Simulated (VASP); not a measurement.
The system is HoSe.

```
CELL_PARAMETERS angstrom
3.45253 0.00000 0.00000
0.00000 3.45253 0.00000
0.00000 0.00000 3.45253
ATOMIC_POSITIONS crystal
Ho 0.00000 0.00000 0.00000
Se 0.50000 0.50000 0.50000
```

The cell comes from a database or a generator and needn't be the stable form of this composition.

| Item | Value |
| --- | --- |
| Program | VASP 6.6.1 |
| Task | relaxation of cell and atoms |
| Functional | revPBE |
| Potentials or basis | VASP PAW PBE potentials, release 64 (Ho, Se) |
| Cutoff | 600 eV |
| k mesh | 6 × 6 × 6 |
| Occupations | fermi-dirac, width 0.05 eV |
| Spin | collinear spin, ferromagnetic start |
| Starting moments | [4.0, 0.0] μB |

At the start: pressure 13.1 GPa; volume 20.58 Å³/atom.

Problem. Where does the relaxation end?

Solution. Over 5 steps the energy falls by 91.2 meV/atom and the volume is 24.22 Å³/atom (+17.7 %); space group Pm-3m (No. 221, to 0.05 Å); moment 3.50 μB per cell.

The path:
```csv
step,energy change (eV),largest force (eV/Å),pressure (GPa),volume (Å³)
1,0.0000,0.0000,13.14,41.15
2,-0.1431,0.0000,-3.06,52.05
3,-0.1764,0.0000,1.60,47.14
4,-0.1823,0.0000,-0.29,48.68
5,-0.1825,0.0000,0.00,48.43
```

Final structure:
```
Ho Se
1.0
     3.64508    0.00000    0.00000
     0.00000    3.64508    0.00000
     0.00000    0.00000    3.64508
Ho Se
1 1
Direct
  0.00000 0.00000 0.00000
  0.50000 0.50000 0.50000
```

Caveat: the magnetic or orbital state may not be the lowest; the volume moved by over 15 % at a fixed basis, so the end points are rough; the PAW data sets were made with another functional, which shifts forces and pressure a little; without U or exact exchange the f levels are misplaced, which can close gaps and shift moments and volumes.

The revPBE cell relaxation behind this (2 atoms in its input) took 4.5 min of wall time on one MPI rank of Intel Xeon 6975P-C (Granite Rapids). The command was `mpirun -np 1 vasp_std > vasp.out`. The host was shared, so the time is rough.
